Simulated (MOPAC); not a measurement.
## ZnHgTe₂: one setting at a time in MOPAC

Simulated with MOPAC 23.2.5. This is a test of settings. The cell was built from a prototype and was relaxed with r2SCAN in plane waves (unnamed code). It may be hypothetical. All runs are without spin polarisation.

It is trigonal, R3m (No. 160); conventional cell a = 4.480 Å, c = 22.034 Å, 31.92 Å³ an atom. Zn has 4 Te at 2.64–2.71 Å; Hg has 4 Te at 2.81–2.82 Å; Te has 3 Zn at 2.71 Å and 1 Hg at 2.82 Å; Te has 1 Zn at 2.64 Å and 3 Hg at 2.81 Å.

The base run uses PM7 on a cluster of 108 atoms.

```
PM7 1SCF GRADIENTS AUX(PRECISION=6) THREADS=1
crystal as a cluster of 3x3x1 conventional cells

Zn 4.480340 1 2.586725 1 -7.325181 1
Hg 2.240170 1 1.293363 1 -3.716521 1
Te 2.240170 1 1.293363 1 -6.533725 1
Te 2.240170 1 1.293363 1 -17.312445 1
Zn 2.240170 1 6.466814 1 -7.325181 1
Hg 0.000000 1 5.173451 1 -3.716521 1
Te 0.000000 1 5.173451 1 -6.533725 1
Te 0.000000 1 5.173451 1 -17.312445 1
Zn 2.240170 1 3.880088 1 -22.014812 1
Hg -0.000000 1 2.586725 1 -18.406152 1
Te 0.000000 1 2.586725 1 -21.223356 1
Te -0.000000 1 2.586725 1 -9.967630 1
Zn 2.240170 1 1.293363 1 -14.669997 1
Hg 0.000000 1 -0.000000 1 -11.061337 1
Te 0.000000 1 -0.000000 1 -13.878541 1
Te 0.000000 1 -0.000000 1 -2.622814 1
Zn 0.000000 1 10.346902 1 -7.325181 1
Hg -2.240170 1 9.053539 1 -3.716521 1
Te -2.240170 1 9.053539 1 -6.533725 1
Te -2.240170 1 9.053539 1 -17.312445 1
Zn 0.000000 1 7.760176 1 -22.014812 1
Hg -2.240170 1 6.466814 1 -18.406152 1
[... 73 lines left out ...]
Te 6.720510 1 6.466814 1 -9.967630 1
Zn 8.960680 1 5.173451 1 -14.669997 1
Hg 6.720510 1 3.880088 1 -11.061337 1
Te 6.720510 1 3.880088 1 -13.878541 1
Te 6.720510 1 3.880088 1 -2.622814 1
Zn 0.000000 1 -0.000000 1 -22.014812 1
Hg 4.480340 1 10.346902 1 -18.406152 1
Te 4.480340 1 10.346902 1 -21.223356 1
Te 4.480340 1 10.346902 1 -9.967630 1
Zn 6.720510 1 9.053539 1 -14.669997 1
Hg 4.480340 1 7.760176 1 -11.061337 1
Te 4.480340 1 7.760176 1 -13.878541 1
Te 4.480340 1 7.760176 1 -2.622814 1
Tv -6.720510 1 11.640264 1 -0.000000 1
Tv 13.441019 1 0.000000 1 0.000000 1
Tv 0.000000 1 -0.000000 1 -22.034446 1
```

Command: `mopac run.mop`. It took 6.6 s on 1 thread of Arm Neoverse N1, on a shared host, peak memory 0.037 GiB.

It converged with a gap of 9.04 eV. MOPAC's gap is a Hartree-Fock orbital gap, usually far wider than a measured one, and its energy is the heat of formation.

Each further run moved one setting: CUTOFP (reach of the lattice sums in Å); method (Hamiltonian); ITRY (limit on SCF cycles); cluster (size of the cluster in conventional cells). Changes are from the base run, which isn't itself converged in every setting; energies of another Hamiltonian, functional, basis or charge aren't compared.

```json
{"setting": "CUTOFP = 10", "how it ended": "converged", "gap change (eV)": "-0.05", "energy change (meV/atom)": "-9.0", "time (s)": "5.5"}
{"setting": "CUTOFP = 40", "how it ended": "converged", "gap change (eV)": "-0.01", "energy change (meV/atom)": "-1.1", "time (s)": "7.6"}
{"setting": "method = PM6-ORG", "how it ended": "refused", "gap change (eV)": "–", "energy change (meV/atom)": "–", "time (s)": "0.07"}
{"setting": "method = MNDO", "how it ended": "converged", "gap change (eV)": "-3.57", "energy change (meV/atom)": "–", "time (s)": "11"}
{"setting": "ITRY = 3 (poor on purpose)", "how it ended": "not converged", "gap change (eV)": "–", "energy change (meV/atom)": "–", "time (s)": "1.7"}
{"setting": "cluster = 1x1x1 (poor on purpose)", "how it ended": "refused", "gap change (eV)": "–", "energy change (meV/atom)": "–", "time (s)": "0.06"}
```

With method = PM6-ORG nothing was computed: the Hamiltonian has no parameters for an element here. With ITRY = 3 the cycle ended unconverged. With cluster = 1x1x1 nothing was computed: the program stopped at its input check.

The end of the log, shortened, for method = PM6-ORG:

```
    T3 =     0.0000000     -0.0000000    -22.0344460
          CARTESIAN COORDINATES
    NO.       ATOM           X           Y           Z
          DATA ARE NOT AVAILABLE FOR ELEMENT NO. 52
          DATA ARE NOT AVAILABLE FOR ELEMENT NO. 80
          Parameters for some elements are missing
           Empirical Formula: Zn27 Hg27 Te54  =   108 atoms
 *     Error and normal termination messages reported in this calculation     *
 * Parameters for some elements are missing                                   *
 * JOB ENDED NORMALLY                                                         *
 TOTAL JOB TIME:             0.01 SECONDS
 == MOPAC DONE ==
```

No spin-orbit coupling is included; it can move band edges with weight on the heavy atoms by tenths of an eV.
